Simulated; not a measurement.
Method: DFT PBE, scalar-relativistic, plane waves, PAW. Cutoff 420 eV, Γ-centred meshes of about 0.25 Å⁻¹ or finer for metals and 0.3 Å⁻¹ for insulators (2π included), Gaussian smearing. No spin polarisation.

Structures of Na₃GeBH₂, relaxed with PBE:

#1.

```
Na Ge B H
1.0
     6.98602    0.00000    0.00000
    -3.49301    6.05007    0.00000
     0.00000    0.00000    3.72655
Na Ge B H
3 1 1 2
Cartesian
  2.8619 0.0000 0.0000
  -1.4310 2.4785 0.0000
  2.0621 3.5716 0.0000
  0.0000 0.0000 1.8633
  0.0000 0.0000 0.0000
  0.0000 4.0334 0.0000
  3.4930 2.0167 0.0000
```

#2.

```
Na Ge B H
1.0
     6.61977    0.00000    0.00000
    -3.30988    5.73289    0.00000
     0.00000    0.00000    3.65640
Na Ge B H
3 1 1 2
Direct
  0.50000 0.00000 0.50000
  0.00000 0.50000 0.50000
  0.50000 0.50000 0.50000
  0.00000 0.00000 0.50000
  0.00000 0.00000 0.00000
  0.33333 0.66667 0.85429
  0.66667 0.33333 0.14571
```

With PBE the energies per atom relative to #1 are: #2 +19 meV.

Q: Does r2SCAN, as single points on these cells at 500 eV, keep the order?

A: Two of them come within 10 meV/atom on cells that aren't relaxed at this level, so their order isn't resolved.

```
cell  group  coarse PBE screen (meV/atom, to 10)  PBE, fine mesh (meV/atom)  r2SCAN at the PBE cell (meV/atom)  r2SCAN pressure (GPa)  gap PBE (eV)  gap r2SCAN (eV)
  #1  P-62m                                    0                          0                                  0                   -0.6          0.00             0.01
  #2  P-3m1                                   20                         19                                  2                   -0.7          0.04             0.13
```

Energies count from #1, gaps are read on the mesh, and pressure is positive in compression.

Even the lowest cell shown lies +0.24 eV/atom against the elements' standard structures at this level. The zero gap of P-62m may come from the functional, which often closes small gaps, or the cell may be a true semimetal. With hydrogen, zero-point motion can shift such differences by 10 meV/atom or more. Small gaps are read on the mesh alone, and bands can cross between its points. Cells relaxed within their symmetry can be saddle points.

Wall times with 7 atoms in the input, where recorded: r2SCAN single point (2 runs), 20 to 36 s each; PBE cell relaxation (2 runs), 66 to 92 s each. They ran on one thread of Intel Xeon at 2.7 GHz. Launch command: `dft run input.yaml --threads 1 --pin off --max-ram 2560MiB --backend cpu --events-out ev --progress --plain --runs-dir out`. This isn't a like-for-like benchmark. The hosts were shared, and the program was a development build.
